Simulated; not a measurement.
# NbSiO$_{4}$: reading a single point

```xyz
12
Lattice="0.0000 3.7991 0.0000 6.3417 -1.8996 0.0000 2.0368 0.0000 -6.3062" Properties=species:S:1:pos:R:3 pbc="T T T"
O     2.7304   -0.0908   -3.0604
O     5.6482    1.8088   -3.2458
O     5.0297   -0.0239   -5.3849
O     3.3488    1.8756   -0.9213
Nb    2.8758    0.0000   -4.8524
Nb    5.5028    1.8996   -1.4538
O     5.0067    0.0331   -1.2675
O     3.3719    1.9326   -5.0386
O     0.9788    0.0961   -0.8772
O     7.3998    1.9957   -5.4290
Si    2.8798    0.0292   -1.1758
Si    5.4988    1.9287   -5.1304
```

Method: r2SCAN, no spin polarisation; PAW, plane waves to 500 eV, 5×5×3 Γ-centred mesh, fermi-dirac occupations (width 0.0522 eV), atoms fixed.

Is it stable against the elements?

-2.28 eV an atom against the elements' usual phases (free molecules for gases, crystals otherwise, with no correction for O₂ or N₂), so it is bound against them; other compounds may still compete. Relaxing would lower it.

What happens at the Fermi level?

It is a metal, with about 5.6 states/eV a cell as the mean within 0.25 eV of the Fermi level, mostly Nb d (53 %), Si s (19 %) and O p (18 %).

Describe some of the short contacts.

O–Nb at 1.80 Å: least valence density 1.32 e/Å³ and ELF 0.30 there. Both are smooth PAW fields, read partly inside the augmentation spheres.

What does the stress say?

The pressure is -7.6 GPa (compression positive), so with the atoms held at these fractions the cell would first shrink; the forces are large, so a full relaxation may end otherwise. The principal stresses -12.4, -7.3, -3.1 GPa differ, so its shape would change too.

Which atom feels the largest force, and which way?

The largest is on O1 (and as large on other atoms): 3.78 eV/Å, components (-0.10, 0.36, 3.76). It makes 171° with the line to a nearest neighbour, Nb5 at 1.80 Å, pointing away from it.

Origin: a known structure type with other elements, at an estimated volume, so it need not be a known compound. Caveats: many states at the Fermi level without spin polarisation, so a magnetic state may lie lower; correlation that this level lacks may open a gap in such a compound; the k mesh is coarse if the cell is a metal; atoms or cell far from equilibrium.

Run time: the run behind this (12 atoms in its input) took 92 s of wall time on one thread (processor not recorded). The program was a development build.
